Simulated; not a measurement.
A plane-wave DFT run (scalar-relativistic PAW potentials unless the input names others): input and command.

```yaml
crystal:
  lattice:
    - [3.3618640676, 2.936e-07, 0.0]
    - [-1.6809322881, 2.9114595398, 0.0]
    - [0.0, 0.0, 23.8]
  atoms:
    - { symbol: B, position: [0.3333333333, 0.6666666667, 0.3781512605] }
    - { symbol: As, position: [0.6666666667, 0.3333333333, 0.3781512605] }
  periodic: [true, true, false]
basis:
  ecutwfc: 420
kpoints:
  mp_grid: { grid: [12, 12, 1] }
hamiltonian:
  xc: pbesol
scf:
  occupations: { method: gaussian, width: 0.02 }
  max_iter: [1, 2]
output:
  forces: true
  eigenvalues: true
  stress: true
```

```bash
dft run input.yaml --threads 4 --pin off --max-ram 11264MiB --backend cpu --events-out ev --progress --plain --runs-dir out
```

Q: Will this input run?

A: The program refuses it, because of a value of the wrong type (scf.max_iter: not typed → [1, 2]). Without that key it is accepted.

Abridged log:
```
Error: YAML parse error: error: line 18 column 13: expected string scalar
  --> <input>:18:13
   |
16 | scf:
17 |   occupations: { method: gaussian, width: 0.02 }
18 |   max_iter: [1, 2]
   |             ^ expected string scalar
19 | output:
20 |   forces: true
   |
```